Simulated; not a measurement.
## LaSi2Ir2: energy above given cell and pressure against volume ratio

Plane-wave density functional theory, PAW datasets, Gaussian smearing 0.05 eV: equation of state, the given zero-pressure cell scaled in volume with shape and atoms relaxed. The results are calculated, by an electronic-structure code.

The cell before it is scaled or strained (space group I4/mmm, No. 139):
```
LaSi2Ir2
1.0
     -2.0319     2.0319     5.0569
      2.0319    -2.0319     5.0569
      2.0319     2.0319    -5.0569
La Ir Si
1 2 2
Direct
  0.00000 0.00000 0.00000
  0.75000 0.25000 0.50000
  0.25000 0.75000 0.50000
  0.37510 0.37510 0.00000
  0.62490 0.62490 0.00000
```

Settings of every row: functional PBEsol; exact exchange fraction 0; fraction rule fixed; exchange screening 0 Å⁻¹; dispersion D3(BJ); spin treatment none; moment partition spheres; spin axis none; wave cutoff 420 eV; k mesh 8x8x8.

Atom hubbard u: 0 on all atoms.

Limits: no spin-orbit coupling, which matters for these elements.

```
row  volume ratio  V (Å³/atom)  energy above given cell (meV per atom)  pressure (GPa)
  1          0.96       16.035                                   16.27            8.09
  2          0.98       16.369                                    3.91            3.81
  3             1       16.703                                       0           -0.03
  4          1.02       17.037                                    3.57           -3.35
  5          1.04       17.371                                       ?               ?
```

Question: what energy above given cell and pressure should row 5 give?

Worked fit of energy above given cell. Take u = (V_r/V)^(2/3) − 1 with V_r = 16.536 Å³ an atom, which is twice the finite (Eulerian) strain; such expansions in the strain, on which the Birch-Murnaghan equation of state is built, carry the rest volume and the bulk modulus. The shown rows have u = 0.02072, 0.00679, -0.00668, -0.0197. Least squares give energy above given cell = 0.961 + 291.78 × u + 21558.6 × u² meV per atom; a straight line predicts inner rows, each left out in turn, worse (root mean square 5.6 against 0.058 meV per atom). The rows lie off it by 0.01, -0.03, 0.03, -0.01. The withheld row has u = -0.03231, so the fit gives 0.961 + 291.78 × (-0.03231) + 21558.6 × (-0.03231)² = 14.04 meV per atom.

The calculation gave 13.69 meV per atom. The fit lies 0.35 meV per atom (2.6 % of the value, 2.2 % of the column's range) above it; its largest miss of a shown row is 0.03 meV per atom. This row lies beyond the range of the fit.

Worked fit of pressure. Take u = (V_r/V)^(2/3) − 1 with V_r = 16.536 Å³ an atom, which is twice the finite (Eulerian) strain; such expansions in the strain, on which the Birch-Murnaghan equation of state is built, carry the rest volume and the bulk modulus. The shown rows have u = 0.02072, 0.00679, -0.00668, -0.0197. Least squares give pressure = 1.831 + 282.34 × u + 965.9 × u² GPa; a straight line predicts inner rows, each left out in turn, worse (root mean square 0.25 against 0.039 GPa). The rows lie off it by -0.01, 0.02, -0.02, 0.01. The pressure vanishes at u = -0.0066, or V = 16.7 Å³ an atom, and there the bulk modulus with shape and atoms relaxed is B = −V dP/dV = (2/3)(1 + u) dP/du = 178 GPa. The withheld row has u = -0.03231, so the fit gives 1.831 + 282.34 × (-0.03231) + 965.9 × (-0.03231)² = -6.28 GPa.

The calculation gave -6.27 GPa. The fit lies 0.01 GPa (0.07 % of the column's range) below it, one unit of the last digit. This row lies beyond the range of the fit.

Cost: 5 of the runs behind this (inputs of 5 atoms) needed 4.4 to 7.9 s of wall time each (median 7.1 s), on 8 threads of Arm Neoverse V1. Launch command: `dft run input.yaml --threads 8 --pin off --max-ram 12288MiB --backend cpu --events-out ev --progress --plain --runs-dir out`. The hosts were shared, and the program was a development build.
